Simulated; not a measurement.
The guess for TaGe3W4 was proposed by analogy with related compounds (I4/mcm, No. 140). Its size is a guess.

```cif
data_structure
_symmetry_space_group_name_H-M 'P 1'
_symmetry_Int_Tables_number 1
_cell_length_a 7.6770
_cell_length_b 7.6770
_cell_length_c 7.6770
_cell_angle_alpha 96.740
_cell_angle_beta 96.740
_cell_angle_gamma 139.932
_cell_volume 273.63
loop_
_atom_site_label
_atom_site_type_symbol
_atom_site_fract_x
_atom_site_fract_y
_atom_site_fract_z
_atom_site_occupancy
Ta1 Ta 0.75000 0.25000 0.50000 1
Ta2 Ta 0.25000 0.75000 0.50000 1
Ge1 Ge 0.25000 0.25000 0.00000 1
Ge2 Ge 0.75000 0.75000 0.00000 1
Ge3 Ge 0.33500 0.16500 0.50000 1
Ge4 Ge 0.16500 0.66500 0.83000 1
Ge5 Ge 0.83500 0.33500 0.17000 1
Ge6 Ge 0.66500 0.83500 0.50000 1
W1 W 0.22300 0.92600 0.14900 1
W2 W 0.57400 0.27700 0.85100 1
W3 W 0.27700 0.42600 0.70300 1
W4 W 0.92600 0.77700 0.70300 1
W5 W 0.72300 0.57400 0.29700 1
W6 W 0.07400 0.22300 0.29700 1
W7 W 0.77700 0.07400 0.85100 1
W8 W 0.42600 0.72300 0.14900 1
```

These are results of an electronic-structure code, DFT PBE, scalar-relativistic, plane waves, PAW, not measurements. Cutoff 420 eV, Gaussian smearing, Γ-centred meshes. Cell and atoms relax first on a coarse mesh, the cell is then made exact in the group found at 0.06 to 0.08 Å, and last on a converged mesh; the steps can't lower the symmetry of their start. No spin polarisation.

A guess keeps its type if space group and coordination stay and the shape of the cell changes little (axis ratios within about 15 %, angles within 6°); the volume may change.

Problem. Will the relaxed cell still be of the starting type?

Solution. It keeps its type. The symmetry stays I4/mcm (No. 140). The volume per atom shrinks by 7.9 %, from 17.1 to 15.7 Å³. The shortest distance goes from 2.63 Å (Ge–Ge and Ta–Ta) to 2.58 Å (Ge–W). The ratio c/a of the conventional cell changes by a factor of 1.01. Counting neighbours within 15 % of an atom's shortest distance, the start has Ge 10, Ta 6, W 9 and the end Ge 10, Ta 6, W 9.

Energies over the elements count from the elements' standard structures at the same level, with no fitted energy shifts.

Problem. At what energy does it end?

Solution. +0.11 eV/atom. It can't be a ground state, since the elements alone are lower.

The last run used an 8×8×8 mesh for its 16-atom cell and Gaussian smearing of 0.10 eV. These runs have no spin–orbit coupling, which can matter for Ta and W. Symmetry constrained the relaxation, so the result can be a saddle point.

Of two of the runs behind this (PBE cell relaxation; inputs of 16 atoms), the shorter needed 3.6 min of wall time and the longer 12 min, on one thread of Arm Neoverse V2. Launch command: `dft run input.yaml --threads 1 --pin off --max-ram 2560MiB --backend cpu --events-out ev --progress --plain --runs-dir out`. The hosts were shared with other jobs. The program was a development build.
